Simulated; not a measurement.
## Equation of state of lutetium, diamond

These are results of an electronic-structure code, DFT, PBE, plane waves (420 eV) with PAW, scalar-relativistic, not measurements.

The cell is scaled uniformly from the relaxed one, with fractional coordinates and shape fixed. Energies are extrapolated to zero smearing, pressures are those at the given smearing. Magnetic state: spin not included.

```json
{"V (Å³/atom)": "44.645", "E − E₀ (meV/atom)": "27.8", "P (GPa)": "1.68"}
{"V (Å³/atom)": "46.674", "E − E₀ (meV/atom)": "11.3", "P (GPa)": "1.09"}
{"V (Å³/atom)": "48.703", "E − E₀ (meV/atom)": "2.2", "P (GPa)": "0.53"}
{"V (Å³/atom)": "50.733", "E − E₀ (meV/atom)": "0.1", "P (GPa)": "0.03"}
{"V (Å³/atom)": "52.762", "E − E₀ (meV/atom)": "4.1", "P (GPa)": "-0.43"}
{"V (Å³/atom)": "54.791", "E − E₀ (meV/atom)": "13.6", "P (GPa)": "-0.83"}
{"V (Å³/atom)": "56.821", "E − E₀ (meV/atom)": "28.1", "P (GPa)": "-1.19"}
```

Q: Fit a third-order Birch-Murnaghan equation.

A: V₀ = 50.40 Å³/atom, B₀ = 12.3 GPa, B₀′ = 1.6.

Timing: 7 timed runs behind this (PBE equation of state; inputs of 2 atoms) took 7.6 to 12 s of wall time each (median 7.8 s), on one thread of Intel Xeon Platinum 8259CL (Skylake/Cascade Lake). The hosts were shared with other jobs. The program was a development build.
